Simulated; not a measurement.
**Two states of GdTiSi**

```
Ti Gd Si
1.0
     3.96706    0.02512   -0.00667
     0.02512    4.06731    0.04655
    -0.01259    0.08789    7.46267
Ti Gd Si
2 2 2
Direct
  0.70557 0.27674 0.00739
  0.26900 0.76170 0.99899
  0.23711 0.25766 0.64481
  0.76113 0.76838 0.35311
  0.25523 0.25985 0.23430
  0.75867 0.71459 0.75889
```

Single point with PBE, with U = 7.23 eV and J = 0.55 eV on Gd f, U = 5.74 eV and J = 0.62 eV on Ti d (all-electron-ortho-atomic projectors). Cutoff 420 eV, PAW datasets, 5×5×3 (shifted by 0.5, 0.5, 0 steps) k mesh, fermi-dirac filling (width 0.1 eV).

State A: Ti1 up, Ti2 down, Gd3 up, Gd4 down (collinear spin). State B: Ti1 up, Ti2 up, Gd3 up, Gd4 up (collinear spin).

**Question.** Which state is lower, and how do they differ?

**Answer.** State B is lower by 49.0 meV an atom at zero smearing; in free energy at this smearing B lies -44.0 meV an atom from A.

```csv
state,free energy (meV/atom),largest moment in a small sphere (μB),net moment (μB/cell),gap on mesh (eV),pressure (GPa),largest force (eV/Å)
A,44.0,7.17,0.33,metal,14.7,2.68
B,0.0,7.31,19.55,metal,13.8,2.86
```

Origin: a strained cell with displaced atoms, so it need not be a known compound. Caveats: the k mesh is coarse if the cell is a metal; atoms or cell far from equilibrium.

Of two timed runs behind this (inputs of 6 atoms), the shorter took 4.2 min of wall time and the longer 4.4 min, on one thread (processor not recorded). The program was a development build.
